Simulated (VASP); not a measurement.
# LiF in VASP: relaxation of the atoms with r2SCAN+rVV10

Aim: the relaxation of the atoms of LiF with r2SCAN+rVV10.

All numbers are computed with VASP 6.6.1; they aren't measurements. Logs are shortened: lines on timing, memory, paths and dates and some standing lists are left out, and cuts for length are marked.

### Step 1. The slab as given

The cell holds a slab with vacuum, 12 atoms: a = 2.799 Å, b = 2.799 Å, c = 23.895 Å, α = 90.00°, β = 90.00°, γ = 90.00°.

The cell was built by a generator and needn't be a form met in nature.

### Step 2. Relaxation of the atoms, r2SCAN+rVV10

INCAR

```
ALGO = Normal
BPARAM = 11.95
CPARAM = 0.0093
DIPOL = 0.5 0.5 0.500
EDIFF = 1E-6
EDIFFG = -0.01
ENCUT = 520
IBRION = 2
IDIPOL = 3
ISIF = 2
ISMEAR = 0
IVDW_NL = 2
KPAR = 4
LASPH = T
LCHARG = F
LDIPOL = T
LMIXTAU = T
LREAL = F
LUSE_VDW = T
LWAVE = F
METAGGA = R2SCAN
NELM = 120
NSW = 90
PREC = Accurate
SIGMA = 0.03
```

KPOINTS

```
k-points
0
Gamma
  11 11 1
```

POSCAR

```
LiF
1.0
    2.7987852500      0.0000000000      0.0000000000
    0.0000000000      2.7987852500      0.0000000000
    0.0000000000      0.0000000000     23.8952000000
Li F
6 6
Direct
    0.0000000000      0.0000000000      0.2929458600
    0.5000000000      0.5000000000      0.3757675200
    0.0000000000      0.0000000000      0.4585891700
    0.5000000000      0.5000000000      0.5414108300
    0.0000000000      0.0000000000      0.6242324800
    0.5000000000      0.5000000000      0.7070541400
    0.5000000000      0.5000000000      0.2929458600
    0.0000000000      0.0000000000      0.3757675200
    0.5000000000      0.5000000000      0.4585891700
    0.0000000000      0.0000000000      0.5414108300
    0.5000000000      0.5000000000      0.6242324800
    0.0000000000      0.0000000000      0.7070541400
```

Potentials or basis: VASP PAW PBE potentials, release 64 (Li_sv, F).

Run with:

```bash
cat potpaw_PBE.64/Li_sv/POTCAR potpaw_PBE.64/F/POTCAR > POTCAR
mpirun -np 4 vasp_std > vasp.out
```

OUTCAR:

```text
BPARAM = 11.95
   EDIFF = 1E-6
   EDIFFG = -0.01
   ENCUT = 520
   IBRION = 2
   ISIF = 2
   ISMEAR = 0
   IVDW_NL = 2
   LASPH = T
   LREAL = F
   METAGGA = R2SCAN
   NELM = 120
   NSW = 90
   PREC = Accurate

 ion  position               nearest neighbor table
   1  0.000  0.000  0.293-   7 1.98   7 1.98   7 1.98   7 1.98   8 1.98
   2  0.500  0.500  0.376-   9 1.98   8 1.98   8 1.98   8 1.98   8 1.98   7 1.98
   3  0.000  0.000  0.459-   8 1.98   9 1.98   9 1.98   9 1.98   9 1.98  10 1.98
   4  0.500  0.500  0.541-  11 1.98  10 1.98  10 1.98  10 1.98  10 1.98   9 1.98
   5  0.000  0.000  0.624-  10 1.98  11 1.98  11 1.98  11 1.98  11 1.98  12 1.98
   6  0.500  0.500  0.707-  12 1.98  12 1.98  12 1.98  12 1.98  11 1.98
   7  0.500  0.500  0.293-   1 1.98   1 1.98   1 1.98   1 1.98   2 1.98
   8  0.000  0.000  0.376-   3 1.98   2 1.98   2 1.98   2 1.98   2 1.98   1 1.98
   9  0.500  0.500  0.459-   2 1.98   3 1.98   3 1.98   3 1.98   3 1.98   4 1.98
  10  0.000  0.000  0.541-   5 1.98   4 1.98   4 1.98   4 1.98   4 1.98   3 1.98
  11  0.500  0.500  0.624-   4 1.98   5 1.98   5 1.98   5 1.98   5 1.98   6 1.98
  12  0.000  0.000  0.707-   6 1.98   6 1.98   6 1.98   6 1.98   5 1.98

  LATTYP: Found a simple tetragonal cell.
 ALAT       =     2.7987852500
 C/A-ratio  =     8.5377039914

  Lattice vectors:

 A1 = (   2.7987852500,   0.0000000000,   0.0000000000)
 A2 = (   0.0000000000,   2.7987852500,   0.0000000000)
 A3 = (   0.0000000000,   0.0000000000,  23.8952000000)

Analysis of symmetry for initial positions (statically):
=====================================================================
 Subroutine PRICEL returns:
 Original cell was already a primitive cell.

 Routine SETGRP: Setting up the symmetry group for a
 simple tetragonal supercell.

 Subroutine GETGRP returns: Found 16 space group operations
 (whereof  8 operations were pure point group operations)
 out of a pool of 16 trial point group operations.

The static configuration has the point symmetry C_4v.
 The point group associated with its full space group is D_4h.

Analysis of symmetry for dynamics (positions and initial velocities):
=====================================================================
 Subroutine PRICEL returns:
 Original cell was already a primitive cell.

 Routine SETGRP: Setting up the symmetry group for a
 simple tetragonal supercell.

 Subroutine GETGRP returns: Found 16 space group operations
 (whereof  8 operations were pure point group operations)
 out of a pool of 16 trial point group operations.

The dynamic configuration has the point symmetry C_4v.
 The point group associated with its full space group is D_4h.

 Subroutine INISYM returns: Found 16 space group operations
 (whereof  8 operations are pure point group operations),
 and found     1 'primitive' translations

----------------------------------------------------------------------------------------

                                     Primitive cell

  volume of cell :     187.1759

  direct lattice vectors                    reciprocal lattice vectors
     2.798785250  0.000000000  0.000000000     0.357297867  0.000000000  0.000000000
     0.000000000  2.798785250  0.000000000     0.000000000  0.357297867  0.000000000
     0.000000000  0.000000000 23.895200000     0.000000000  0.000000000  0.041849409

  length of vectors
     2.798785250  2.798785250 23.895200000     0.357297867  0.357297867  0.041849409

  position of ions in fractional coordinates (direct lattice)
     0.000000000  0.000000000  0.292945860
     0.500000000  0.500000000  0.375767520
     0.000000000  0.000000000  0.458589170
     0.500000000  0.500000000  0.541410830
     0.000000000  0.000000000  0.624232480
     0.500000000  0.500000000  0.707054140
     0.500000000  0.500000000  0.292945860
     0.000000000  0.000000000  0.375767520
     0.500000000  0.500000000  0.458589170
     0.000000000  0.000000000  0.541410830
     0.500000000  0.500000000  0.624232480
     0.000000000  0.000000000  0.707054140

  ion indices of the primitive-cell ions
   primitive index   ion index
                 1           1
                 2           2
[... 70 lines left out ...]
   ISTART =      0    job   : 0-new  1-cont  2-samecut
   ICHARG =      2    charge: 1-file 2-atom 10-const
   ISPIN  =      1    spin polarized calculation?
   LNONCOLLINEAR =      F non collinear calculations
   LSORBIT =      F    spin-orbit coupling
   LASPH  =      T    aspherical Exc in radial PAW
   ENCUT  =  520.0 eV  38.22 Ry    6.18 a.u.   5.20  5.20 44.43*2*pi/ulx,y,z
   NELM   =    120;   NELMIN=  2; NELMDL= -5     # of ELM steps
   EDIFF  = 0.1E-05   stopping-criterion for ELM
   LREAL  =      F    real-space projection
   EDIFFG = -.1E-01   stopping-criterion for IOM
   NSW    =     90    number of steps for IOM
   IBRION =      2    ionic relax: 0-MD 1-quasi-New 2-CG
   NFREE  =      1    steps in history (QN), initial steepest desc. (CG)
   ISIF   =      2    stress and relaxation
   ISYM   =      2    0-nonsym 1-usesym 2-fastsym
   POTIM  = 0.5000    time-step for ionic-motion
   TEBEG  =    0.0;   TEEND  =   0.0 temperature during run
   PSTRESS=    0.0 pullay stress
   NELECT =      60.0000    total number of electrons
   NUPDOWN=      -1.0000    fix difference up-down
   EMIN   =  10.00;   EMAX   =-10.00  energy-range for DOS
   EFERMI =   0.00;   METHOD = LEGACY
   ISMEAR =     0;   SIGMA  =   0.03  broadening in eV -4-tet -1-fermi 0-gaus
   EFERMI_NEDOS =   21; number of points for ismear=-14 and -15
   IALGO  =     38    algorithm
   IMIX   =      4    mixing-type and parameters
     AMIX     =   0.40;   BMIX     =  1.00
     AMIX_MAG =   1.60;   BMIX_MAG =  1.00
  volume/ion in A,a.u.               =      15.60       105.26
  Fermi-wavevector in a.u.,A,eV,Ry     =   1.120406  2.117260 17.079515  1.255309
  Thomas-Fermi vector in A             =   2.257052
   LORBIT       =      0    0 simple, 1 ext, 2 COOP (PROOUT), +10 PAW based schemes
   METAGGA = R2SCAN    functional components
   LHFCALC =     F    Hartree Fock is set to
   AEXX    =    0.0000 exact exchange contribution
   IVDW_NL    =     2    kernel type
   BPARAM     =11.9500
   IVDW    =     0    specifies the selected vdW correction
   LEPSILON=     F    determine dielectric tensor
   LRPA    =     F    only Hartree local field effects (RPA)
 conjugate gradient relaxation of ions
 non-spin polarized calculation
 Gauss-broadening in eV      SIGMA  =   0.03
  energy-cutoff  :      520.00
  volume of cell :      187.18
 maximum number of plane-waves:      5105
 NGX is ok and might be reduce to    24
   NGX = 11   NGY = 11   NGZ = 89

--------------------------------------- Ionic step        1  -------------------------------------------

 number of electron      60.0000086 magnetization

 Free energy of the ion-electron system (eV)
  ---------------------------------------------------
  ext. energy  EPLUGINS =         0.00000000
  ---------------------------------------------------
  free energy    TOTEN  =       -68.91492095 eV

  energy without entropy =      -68.91492095  energy(sigma->0) =      -68.91492095

------------------------ aborting loop because EDIFF is reached ----------------------------------------

 vacuum level on the upper side and lower side of the slab       (xc-potential included)        -0.008        -0.008

  FORCE on cell =-STRESS in cart. coord.  units (eV):
  Direction    XX          YY          ZZ          XY          YZ          ZX
  --------------------------------------------------------------------------------------
  -------------------------------------------------------------------------------------
  Total       -1.3663005     -1.3663005      0.1273134      0.0000000      0.0000000      0.0000000
  in kB      -11.6951817    -11.6951817      1.0897703      0.0000000      0.0000000      0.0000000
  external PRESSURE =      -7.4335310 kB  Pullay stress =       0.0000000 kB
[... 119 lines left out ...]
  FREE ENERGIE OF THE ION-ELECTRON SYSTEM (eV)
  ---------------------------------------------------
  free  energy   TOTEN  =       -68.9332798179 eV

  energy  without entropy=      -68.9332798179  energy(sigma->0) =      -68.93327982

[... ionic steps 4 to 8 ...]

--------------------------------------- Ionic step        9  -------------------------------------------

 number of electron      60.0000060 magnetization

 dipolmoment           0.000000      0.000000     -0.000000 electrons x Angstroem

------------------------ aborting loop because EDIFF is reached ----------------------------------------

  FORCE on cell =-STRESS in cart. coord.  units (eV):
  Direction    XX          YY          ZZ          XY          YZ          ZX
  --------------------------------------------------------------------------------------
  -------------------------------------------------------------------------------------
  Total       -1.3870876     -1.3870876     -0.0331801      0.0000000      0.0000000      0.0000000
  in kB      -11.8731143    -11.8731143     -0.2840130      0.0000000      0.0000000      0.0000000
  external PRESSURE =      -8.0100805 kB  Pullay stress =       0.0000000 kB
[... 79 lines left out ...]
--------------------------------------- Ionic step       11  -------------------------------------------

 number of electron      60.0000059 magnetization

 dipolmoment           0.000000      0.000000      0.000000 electrons x Angstroem

 Free energy of the ion-electron system (eV)
  ---------------------------------------------------
  ext. energy  EPLUGINS =         0.00000000
  ---------------------------------------------------
  free energy    TOTEN  =       -68.93667598 eV

  energy without entropy =      -68.93667598  energy(sigma->0) =      -68.93667598

 E-fermi :  -4.4309     XC(G=0):  -5.7590

 val. band max:       -4.6818597467   @ k =   0.4545   0.0000   0.0000
 cond. band min:       3.0551336994   @ k =   0.0000   0.0000   0.0000
 fundamental gap:      7.7369934461
 Fermi energy:        -4.4308832178

 k-point     1 :       0.0000    0.0000    0.0000
  band No.  band energies     occupation
      1     -46.8442      2.00000
      2     -46.8441      2.00000
      3     -46.7434      2.00000
      4     -46.7292      2.00000
      5     -46.7004      2.00000
      6     -46.6701      2.00000
[... 829 lines left out ...]
     36      11.6823      0.00000
     37      11.6906      0.00000

------------------------ aborting loop because EDIFF is reached ----------------------------------------

 vacuum level on the upper side and lower side of the slab       (xc-potential included)         0.017         0.017

  FORCE on cell =-STRESS in cart. coord.  units (eV):
  Direction    XX          YY          ZZ          XY          YZ          ZX
  --------------------------------------------------------------------------------------
  -------------------------------------------------------------------------------------
  Total       -1.3805465     -1.3805465     -0.0168413      0.0000000      0.0000000     -0.0000000
  in kB      -11.8171241    -11.8171241     -0.1441576      0.0000000      0.0000000     -0.0000000
  external PRESSURE =      -7.9261352 kB  Pullay stress =       0.0000000 kB
[... 27 lines left out ...]
  FREE ENERGIE OF THE ION-ELECTRON SYSTEM (eV)
  ---------------------------------------------------
  free  energy   TOTEN  =       -68.9366759756 eV

  energy  without entropy=      -68.9366759756  energy(sigma->0) =      -68.93667598

 reached required accuracy - stopping structural energy minimisation

 vacuum level on the upper side and lower side of the slab         3.445         3.445
```

Run time: 42 min. Hardware: 4 MPI ranks of Intel Xeon 6975P-C (Granite Rapids), shared host; peak memory 0.77 GiB.

What came out:

```yaml
Free_energy: -68.9367 eV
Energy_gained_by_relaxing: 1.8 meV/atom
Ionic_steps: 11
Largest_force_after_relaxing: 0.004 eV/Å
Band_gap_on_the_k_mesh: 7.74 eV, indirect (least direct gap 7.84 eV)
```

Forces on the atoms (eV/Å):
```
Li   0.000  0.000  0.004
Li   0.000  0.000  0.000
Li   0.000  0.000 -0.001
Li   0.000  0.000  0.001
Li   0.000  0.000  0.000
Li   0.000  0.000 -0.004
F    0.000  0.000  0.002
F    0.000  0.000  0.002
F    0.000  0.000  0.000
F    0.000  0.000  0.000
F    0.000  0.000 -0.002
F    0.000  0.000 -0.002
```

The path:
```
step  energy change (eV)  largest force (eV/Å)  pressure (GPa)
   1              0.0000                0.3263           -0.74
   2             -0.0144                0.1791           -0.80
   3             -0.0184                0.1693           -0.84
   4             -0.0214                0.0524           -0.81
   5             -0.0216                0.0245           -0.81
   6             -0.0216                0.0249           -0.82
   7             -0.0217                0.0216           -0.80
   8             -0.0217                0.0200           -0.80
   9             -0.0217                0.0101           -0.80
  10             -0.0217                0.0129           -0.80
  11             -0.0218                0.0037           -0.79
```

Final structure:
```
CELL_PARAMETERS angstrom
2.79879 0.00000 0.00000
0.00000 2.79879 0.00000
0.00000 0.00000 23.89520
ATOMIC_POSITIONS crystal
Li 0.00000 0.00000 0.29419
Li 0.50000 0.50000 0.37521
Li 0.00000 0.00000 0.45857
Li 0.50000 0.50000 0.54143
Li 0.00000 0.00000 0.62479
Li 0.50000 0.50000 0.70581
F 0.50000 0.50000 0.29161
F 0.00000 0.00000 0.37569
F 0.50000 0.50000 0.45848
F 0.00000 0.00000 0.54152
F 0.50000 0.50000 0.62431
F 0.00000 0.00000 0.70839
```

Levels at points of the mesh, in eV from the valence-band top:
| k point | band 28 | band 29 | band 30 | band 31 | band 32 | band 33 |
| --- | --- | --- | --- | --- | --- | --- |
| (0.00, 0.00, 0.00) | -0.15 | -0.10 | -0.10 | 7.74 | 7.83 | 8.87 |

Caveat: the cutoff is under 1.25 times the usual one of these potentials, so pressure, stress and relaxed cells hold a basis-set (Pulay) error; the PAW data sets were made with another functional, which shifts forces and pressure a little. r2SCAN opens gaps a little over a GGA but as a rule still falls short of measured ones.
